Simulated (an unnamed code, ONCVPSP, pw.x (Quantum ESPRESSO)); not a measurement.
**From atom to crystal: ONCV potential for P**

ONCVPSP 4.0.1.1 (patched build) input, shortened (lines: element, Z, core and valence counts, functional; n l f; lmax; l rc ep ncon nbas qcut; lloc lpopt rc5 dvloc0; l nproj debl; icmod fcfact rcfact), PBEsol, scalar-relativistic:

```
  P 15.00    3    2  -116133      upf
    1    0    2.00
    2    0    2.00
    2    1    6.00
    3    0    2.00
    3    1    3.00
    2
    0    1.35    0.00    3    7    6.10
    1    2.00    0.00    4    7    4.60
    2    2.00    0.31    3    8    5.10
    4    4    0.90    4.00
    0    1    0.50
    1    2    1.80
    2    2    3.20
    3    3.00    1.55
```

Atomic tests: cutoffs needed: 11 Ha and 14 Ha (the cutoffs (Ha) at which the residual kinetic energy of the hardest occupied pseudo-wave falls to 1 and 0.1 mHa per electron) The cutoffs count occupied waves only; projector 2 of the d channel, the hardest unoccupied one, needs 76 Ha at the loose tolerance.; ghost test: no bound ghost flagged; no localised positive-energy state flagged; largest excitation error: +29 meV (all-electron minus pseudo) for 3s2 3p0, out of 4 test configurations.

Crystal test: bcc P in pw.x 7.5, no spin, 15³ k-points, Fermi–Dirac smearing 0.01 Ry, cutoffs 50/200 Ry. The reference is all-electron LAPW (unnamed code) with the same functional, mesh and smearing; V0 and B0 come from Birch–Murnaghan fits to the pressures at five volumes. Errors are pseudo minus all-electron; Δ is the rms difference of the E(V) curves that follow from these fits, minima aligned, over ±6 % about the mean V0. Mesh and smearing are coarse, so the numbers serve the comparison and aren't converged zero-temperature values; the lattice is a test structure that the element need not adopt.

```json
{"V (Å³/atom)": "13.108", "P all-electron (GPa)": "4.85", "P pseudo (GPa)": "4.10"}
{"V (Å³/atom)": "13.453", "P all-electron (GPa)": "1.72", "P pseudo (GPa)": "1.04"}
{"V (Å³/atom)": "13.798", "P all-electron (GPa)": "-1.04", "P pseudo (GPa)": "-1.67"}
{"V (Å³/atom)": "14.143", "P all-electron (GPa)": "-3.49", "P pseudo (GPa)": "-4.06"}
{"V (Å³/atom)": "14.488", "P all-electron (GPa)": "-5.66", "P pseudo (GPa)": "-6.19"}
```

All-electron: a0 = 3.012 Å (V0 = 13.66 Å³/atom), B0 = 108.0 GPa.

Pseudopotential: mean pressure error (GPa): -0.63; a0 (Å): 3.006; a0 error (%): -0.20; B0 error (%): +0.3; Δ (meV/atom): 2.0.

At the middle volume, how do free energy and pressure move when the wave cutoff is lowered (ecutrho kept at four times it)?

```
cutoff (Ry)  shift of F (meV/atom)  shift of P (GPa)
         22                  +43.2             -2.88
         30                   +1.9             -0.08
         40                   +0.4             +0.01
```

The run at the middle volume (120 k-points, 5 iterations) took about 9.9 s on one core of a shared host (Neoverse-N1, 64 threads, 124 GiB, load 41).
